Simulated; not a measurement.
Two states of La$_{3}$V$_{2}$N$_{5}$

```xyz
10
Lattice="-0.0861 4.1011 0.0188 3.9610 -0.0861 -0.0707 2.1203 1.9589 -10.3868" Properties=species:S:1:pos:R:3 pbc="T T T"
N     2.0554    4.0661   -1.7804
N     4.1254    2.0009   -1.7942
N     3.9592    1.8714   -8.4962
La    2.1804    2.1082  -10.3196
V     1.9099    1.7635   -2.2319
V     4.1208    3.9315   -8.4067
N     1.9992    1.8879   -4.0598
N     3.9707    4.0176   -6.2806
La    4.1374    3.9043   -3.9207
La    1.9689    1.9163   -6.5013
```

Single point with PBE. Cutoff 420 eV, PAW datasets, 5×5×2 (shifted by 0.5, 0, 0 steps) k mesh, fermi-dirac filling (width 0.1 eV).

State A: V6 down (collinear spin). State B: no moments (no spin polarisation).

Task: Which state is lower, and how do they differ?

Result: State A is lower by 31.2 meV an atom at zero smearing; in free energy at this smearing B lies +24.8 meV an atom from A.

```csv
state,free energy (meV/atom),largest moment in a small sphere (μB),net moment (μB/cell),gap on mesh (eV),pressure (GPa),largest force (eV/Å)
A,0.0,1.26,2.25,metal,-10.0,2.66
B,24.8,0.00,0.00,metal,-10.6,3.40
```

Origin: a cell with a point defect, so it need not be a known compound. Caveats: semilocal functionals often miss the gap of such magnets; the k mesh is coarse if the cell is a metal; atoms or cell far from equilibrium.

Of two timed runs behind this (inputs of 10 atoms), the shorter took 96 s of wall time and the longer 2.2 min, on 2 threads (processor not recorded). Launch command: `dft run input.yaml --threads 2 --pin off --max-ram 5120MiB --backend cpu --events-out ev --progress --plain --runs-dir out`. The program was a development build.
